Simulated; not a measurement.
The system is CoO.

```
Co O
1.0
     2.57053    0.00000    0.00000
     0.00000    2.57053    0.00000
     0.00000    0.00000    5.14105
Co O
2 2
Direct
  0.00000 0.00000 0.00000
  0.00000 0.00000 0.50000
  0.50000 0.50000 0.25000
  0.50000 0.50000 0.75000
```

Measurements of this composition are mostly on another form, of space group No. 225.

The cell isn't the ideal one: another cell of the same crystal, with 4 atoms.

Base run:

* Program: an electronic-structure code
* Functional: PBE
* Potentials or basis: built-in PAW
* Cutoff: 420 eV
* Density cutoff: 1680 eV
* k mesh: 10 × 10 × 5
* Occupations: fermi-dirac, width 0.05 eV
* Spin: collinear spin, antiferromagnetic start
* Starting moments: [2.0, -2.0, 0.0, 0.0] μB

Its results: band gap on the k mesh none (metal or under the smearing width); pressure 10.6 GPa; net moment 0.00 μB per cell; site moments Co +2.26, -2.26; O -0.00, +0.00 μB.

Task: The run is repeated on the same cell with these changes: hubbard terms from none to Co d U = 8 eV; hubbard projectors from none to ortho-atomic (the default). What comes out?

Result: Band gap on the k mesh 2.09 eV; pressure 28.5 GPa; net moment 0.00 μB per cell; site moments Co +2.65, -2.65; O -0.00, +0.00 μB.

The U term pushes filled and empty states of the shell apart.

Caveats: the density of states is complete only up to the lowest level of the last band computed; semilocal functionals often make such compounds metallic where correlation or magnetic order opens a gap, which also shifts bond lengths (some runs); the magnetic or orbital state may not be the lowest (some runs); odd divisions of the mesh miss points on the zone boundary, where band edges often lie, so the gap on the mesh can be too wide (some runs); the pressure on the cell as given is tens of GPa (some runs).

A k mesh can miss the band edges.

Not every run made on this cell is shown here.

Run times: of two timed runs behind this (inputs of 4 atoms), the shorter took 7.3 s of wall time and the longer 17 s, on 2 threads of Arm Neoverse V1 or Intel Xeon 6975P-C (Granite Rapids). Launch command: `dft run input.yaml --threads 2 --pin off --max-ram 5632MiB --backend cpu --events-out ev --progress --plain --runs-dir out`. The hosts were shared, and the program was a development build.
